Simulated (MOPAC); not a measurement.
Settings test, MOPAC on CdO

Simulated with MOPAC 23.2.5. This is a test of settings. The cell was built from a prototype and was relaxed with r2SCAN in plane waves (unnamed code). Not every such cell is a known phase. All runs are without spin polarisation.

It is cubic, F-43m (No. 216); conventional cell a = 5.071 Å, 16.30 Å³ an atom. Cd is surrounded by 4 O at 2.20 Å; O is surrounded by 4 Cd at 2.20 Å.

The base run uses PM7 on a cluster of 64 atoms.

```
PM7 1SCF GRADIENTS AUX(PRECISION=6) THREADS=1
crystal as a cluster of 2x2x2 conventional cells

Cd 7.607153 1 0.000000 1 -7.607153 1
O 8.875012 1 1.267859 1 -6.339294 1
Cd 2.535718 1 0.000000 1 -7.607153 1
O 3.803577 1 1.267859 1 -6.339294 1
Cd 5.071436 1 2.535718 1 -7.607153 1
O 6.339294 1 3.803577 1 -6.339294 1
Cd 7.607153 1 5.071436 1 -7.607153 1
O 8.875012 1 6.339294 1 -6.339294 1
Cd 5.071436 1 0.000000 1 -5.071436 1
O 6.339294 1 1.267859 1 -3.803577 1
Cd 7.607153 1 2.535718 1 -5.071436 1
O 8.875012 1 3.803577 1 -3.803577 1
Cd 7.607153 1 0.000000 1 -2.535718 1
O 8.875012 1 1.267859 1 -1.267859 1
Cd 0.000000 1 2.535718 1 -7.607153 1
O 1.267859 1 3.803577 1 -6.339294 1
Cd 2.535718 1 5.071436 1 -7.607153 1
O 3.803577 1 6.339294 1 -6.339294 1
Cd 5.071436 1 7.607153 1 -7.607153 1
O 6.339294 1 8.875012 1 -6.339294 1
Cd 0.000000 1 0.000000 1 -5.071436 1
O 1.267859 1 1.267859 1 -3.803577 1
Cd 2.535718 1 2.535718 1 -5.071436 1
[... 27 lines left out ...]
Cd 0.000000 1 0.000000 1 0.000000 1
O 1.267859 1 1.267859 1 -8.875012 1
Cd 2.535718 1 2.535718 1 0.000000 1
O 3.803577 1 3.803577 1 -8.875012 1
Cd 5.071436 1 5.071436 1 0.000000 1
O 6.339294 1 6.339294 1 -8.875012 1
Cd 7.607153 1 7.607153 1 0.000000 1
O 8.875012 1 8.875012 1 -8.875012 1
Cd 0.000000 1 7.607153 1 -2.535718 1
O 1.267859 1 8.875012 1 -1.267859 1
Cd 0.000000 1 5.071436 1 0.000000 1
O 1.267859 1 6.339294 1 -8.875012 1
Cd 2.535718 1 7.607153 1 0.000000 1
O 3.803577 1 8.875012 1 -8.875012 1
Tv 10.142871 1 0.000000 1 0.000000 1
Tv 0.000000 1 0.000000 1 -10.142871 1
Tv 0.000000 1 10.142871 1 0.000000 1
```

Command: `mopac run.mop`. It took 4.3 s on 1 thread of AMD EPYC 7R43 64-Core Processor (Zen 3) (shared host), peak memory 0.024 GiB.

It converged with a gap of 7.58 eV. MOPAC's gap is a Hartree-Fock orbital gap, usually far wider than a measured one, and its energy is the heat of formation.

Each further run moved one setting: method (Hamiltonian); ITRY (limit on SCF cycles); cluster (size of the cluster in conventional cells). Changes are from the base run, which isn't itself converged in every setting; energies of another Hamiltonian, functional, basis or charge aren't compared.

| setting | how it ended | gap change (eV) | energy change (meV/atom) | time (s) |
| --- | --- | --- | --- | --- |
| method = AM1 | refused | – | – | 0.07 |
| method = MNDOD | converged | 1.59 | – | 3.1 |
| method = PM6-ORG | refused | – | – | 0.06 |
| method = PM3 | converged | -4.34 | – | 13 |
| ITRY = 3 (poor on purpose) | not converged | – | – | 0.71 |
| cluster = 1x1x1 (poor on purpose) | refused | – | – | 0.06 |

With method = AM1 nothing was computed: the Hamiltonian has no parameters for an element here. With method = PM6-ORG nothing was computed: the Hamiltonian has no parameters for an element here. With ITRY = 3 the cycle ended unconverged. With cluster = 1x1x1 nothing was computed: the program refuses so small a cluster.

The end of the log, shortened, for method = AM1:

```
    NO.       ATOM           X           Y           Z
  O: (AM1): M.J.S. DEWAR ET AL, J. AM. CHEM. SOC. 107 3902-3909 (1985)
 DATA ARE NOT AVAILABLE FOR ELEMENT NO. 48
          SOME ELEMENTS HAVE BEEN SPECIFIED FOR WHICH
          NO PARAMETERS ARE AVAILABLE.  CALCULATION STOPPED.
          Parameters for some elements are missing
           Empirical Formula: O32 Cd32  =    64 atoms
 *     Error and normal termination messages reported in this calculation     *
 * Parameters for some elements are missing                                   *
 * JOB ENDED NORMALLY                                                         *
 TOTAL JOB TIME:             0.01 SECONDS
 == MOPAC DONE ==
```

